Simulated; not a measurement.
Calculated with an electronic-structure code: TiFe₂, single run

The input file (plane waves):

```yaml
crystal:
  lattice:
    - [0.162229, 3.039347, 3.033446]
    - [3.13322, 0.116641, 3.079034]
    - [3.15491, 3.106626, 0.094951]
  atoms:
    - { symbol: Fe, position: [0.254561, 0.201514, 0.302571], spin: 2.8 }
    - { symbol: Fe, position: [0.75773, 0.743908, 0.723093], spin: 2.9 }
    - { symbol: Ti, position: [0.510355, 0.516495, 0.504948], spin: -1.2 }
kpoints:
  mp_grid: { grid: [5, 5, 5], shift: [0.5, 0.5, 0.0] }
magnetization:
  spin_polarized: true
scf:
  occupations: { method: fermi_dirac }
hamiltonian:
  pseudopotentials: { kind: paw }
  xc: lda
basis:
  ecutwfc: 500
output:
  forces: true
  stress: true
  eigenvalues: true
  write_density: true
  write_potential: true
  elf: true
  volumetric_format: npy
```

The command:

```bash
dft run input.yaml --threads 1 --pin off --max-ram 2560MiB --backend cpu --events-out ev --progress --plain --runs-dir out
```

Origin of the cell: a cell with a point defect, so it need not be a known compound.

The smearing width isn't typed, so it takes its default of 0.1 eV.

Output (shortened):

```
SCF iter   1: F=—  HF=-11286.228923 eV  Δρ=4.25e-2  dr2=1.06e0  dr2_m=4.17e-1  M=3.793 μB ∫|m|=5.430 μB
SCF iter   2: F=—  HF=-11286.071517 eV  Δρ=2.39e-2  dr2=4.43e-1  dr2_m=1.24e-1  M=3.746 μB ∫|m|=5.595 μB
SCF iter   3: F=—  HF=-11286.719192 eV  Δρ=1.33e-2  dr2=1.60e-1  dr2_m=4.84e-2  M=3.502 μB ∫|m|=5.601 μB
SCF iter   4: F=—  HF=-11287.000160 eV  Δρ=8.61e-3  dr2=8.01e-2  dr2_m=1.21e-2  M=3.306 μB ∫|m|=5.558 μB
SCF iter   5: F=—  HF=-11286.966572 eV  Δρ=6.22e-3  dr2=3.84e-2  dr2_m=1.74e-3  M=3.200 μB ∫|m|=5.494 μB
SCF iter   6: F=—  HF=-11286.990452 eV  Δρ=2.28e-3  dr2=7.64e-3  dr2_m=1.43e-4  M=3.243 μB ∫|m|=5.517 μB
SCF iter   7: F=—  HF=-11286.992511 eV  Δρ=5.51e-4  dr2=4.70e-4  dr2_m=1.57e-5  M=3.263 μB ∫|m|=5.528 μB
SCF iter   8: F=—  HF=-11286.992658 eV  Δρ=7.11e-4  dr2=5.46e-4  dr2_m=1.52e-5  M=3.264 μB ∫|m|=5.527 μB
SCF iter   9: F=—  HF=-11286.992622 eV  Δρ=3.77e-4  dr2=2.51e-4  dr2_m=1.36e-6  M=3.264 μB ∫|m|=5.526 μB
SCF iter  10: F=—  HF=-11286.992595 eV  Δρ=1.41e-4  dr2=2.65e-5  dr2_m=3.42e-7  M=3.264 μB ∫|m|=5.525 μB
SCF iter  11: F=—  HF=-11286.992594 eV  Δρ=8.29e-5  dr2=6.90e-6  dr2_m=3.95e-7  M=3.264 μB ∫|m|=5.526 μB
SCF iter  12: F=—  HF=-11286.992595 eV  Δρ=2.88e-5  dr2=8.18e-7  dr2_m=7.14e-8  M=3.264 μB ∫|m|=5.526 μB
SCF iter  13: F=—  HF=-11286.992595 eV  Δρ=7.60e-6  dr2=7.68e-8  dr2_m=1.05e-9  M=3.264 μB ∫|m|=5.526 μB
SCF iter  14: F=—  HF=-11286.992595 eV  Δρ=3.21e-6  dr2=9.38e-9  dr2_m=1.06e-9  M=3.264 μB ∫|m|=5.526 μB
SCF iter  15: F=-11286.992595 eV  HF=-11286.992595 eV  Δρ=2.72e-6  dr2=7.14e-9  dr2_m=6.34e-10  M=3.264 μB ∫|m|=5.526 μB
SCF 1 converged in 15 iterations: F = -11286.992595 eV  dr2 = 7.14e-9
SCF converged after 15 iterations
Magnetization: 3.2641 μB (23.6321 up, 20.3679 down)
Absolute magnetization: 5.5259 μB (∫|ρ↑−ρ↓|, with the PAW one-centre terms)
Spin contamination: 0.6049 ħ² per cell (⟨S²⟩ above its minimum at these occupations)
Per-site moments (μB) at R_I (Å): [(2.071370, 0.979269), (2.220702, 1.040378), (-0.758766, 0.979269)]
Free energy (F): -11286.992595 eV
Harris-Foulkes:  -11286.992595 eV  (|F-HF|=6.57e-9)
Internal energy: -11286.852951 eV  (E = F + TS)
E sigma→0 (E₀):  -11286.922773 eV
Entropy (-TS):   -0.139644 eV (-46.548 meV/atom)
Fermi energy:    10.286960 eV
--- Per-component energies (eV) ---
  E_band       = -861.639293
  E_kinetic    = 966.563751
  E_local      = -6563.269785  (includes V_loc(G=0)·N_el)
  E_nonlocal   = 464.977562
  E_hartree    = 2732.235396
  E_xc         = -323.895419
  E_vxc        = -415.621428  (∫ρ·V_xc dr)
  E_paw        = -3615.633976  (= ΣΔE_a)
  E_vpaw       = -778.760051  (= ΣTr[D̂ρ^β])
  E_aug_tail   = 0.000683  (compensation charges beyond the density's cutoff)
  E_ewald      = -4948.960184
  E_core_change = 1.129022  (= ΣΔE_core)
  E_smearing   = -0.139644  (= −TS)
  Σ components = -11286.992595   (vs F -11286.992595, Δ=0.00e0)
--- Forces (eV/Å), atoms counted from 1 ---
  atom   1  Fe     0.164752    -0.088735     0.443826
  atom   2  Fe     0.320350     0.062186     0.178778
  atom   3  Ti    -0.485105     0.026540    -0.622591
  max |Σ_I F_I| component: 1.29e-5 eV/Å
--- Stress (GPa, compression-positive) ---
      -20.918443      -1.121700      -0.237280
       -1.121699     -21.224033       0.218588
       -0.237280       0.218588     -21.534422
  P = ⅓ Tr σ = -21.2256 GPa (-212.256 kbar)
```

Caveats: one start, so the magnetic state may not be the lowest; the k mesh is coarse if the cell is a metal.

The run took 37 s of wall time on 1 CPU thread(s) of a shared host, from the program's own first density.
